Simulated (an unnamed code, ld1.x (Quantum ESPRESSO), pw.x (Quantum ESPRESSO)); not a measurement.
# Al (Z = 13): does the ultrasoft potential hold in the solid?

```json
{
 "Element": "aluminium (Al)",
 "Generator": "ld1.x (Quantum ESPRESSO) 7.5",
 "Type": "ultrasoft",
 "Functional": "PBE",
 "Relativity": "scalar-relativistic",
 "Frozen core": "[Ne]",
 "Valence charge": "3",
 "Reference configuration": "3s2 3p0 (charge +1)",
 "Partial waves": "3s (bound): rcut 1.75, rcutus 2.00 bohr; 3s channel at 2.05 Ry: rcut 1.75, rcutus 2.00 bohr; 3p (bound, empty): rcut 2.40, rcutus 2.85 bohr; 3p channel at 1.7 Ry: rcut 2.40, rcutus 2.85 bohr; 3d channel at 0.2 Ry: rcut 1.85, rcutus 2.15 bohr",
 "Local potential": "all-electron potential smoothed inside 2.55 bohr (lloc = -1)",
 "Core correction": "a·sin(br)/r model core inside 1.50 bohr",
 "Augmentation charge": "PSQ, inside the norm-conserving radii"
}
```

Crystal test: bcc Al in pw.x 7.5, no spin, 14³ k-points, Fermi–Dirac smearing 0.01 Ry, cutoffs 40/320 Ry. The reference is all-electron LAPW (unnamed code) with the same functional, mesh and smearing; V0 and B0 come from Birch–Murnaghan fits to the pressures at five volumes. Errors are pseudo minus all-electron; Δ is the rms difference of the E(V) curves that follow from these fits, minima aligned, over ±6 % about the mean V0. Mesh and smearing are coarse, so the numbers serve the comparison and aren't converged zero-temperature values; the lattice is a test structure that the element need not adopt.

```tsv
V (Å³/atom)	P all-electron (GPa)	P pseudo (GPa)
16.098	4.02	4.93
16.521	1.91	2.60
16.945	0.07	0.57
17.369	-1.53	-1.21
17.792	-2.94	-2.75
```

All-electron: a0 = 3.237 Å (V0 = 16.96 Å³/atom), B0 = 68.4 GPa.

Pseudopotential: mean pressure error (GPa): +0.52; a0 (Å): 3.244; a0 error (%): +0.22; B0 error (%): +7.1; Δ (meV/atom): 1.9. The largest radius (2.85 bohr) exceeds half the bond length (2.65 bohr), so the spheres overlap, which is one possible source of error among others.

At the middle volume, how do free energy and pressure move when the wave cutoff is lowered (ecutrho held at 320 Ry)?

```tsv
cutoff (Ry)	shift of F (meV/atom)	shift of P (GPa)
18	+2.5	-0.06
24	+0.9	+0.01
32	+0.3	-0.01
```

The run at the middle volume (104 k-points, 5 iterations) took about 5.3 s on one core of a shared host (Neoverse-V1, 32 threads, 247 GiB, load 29).
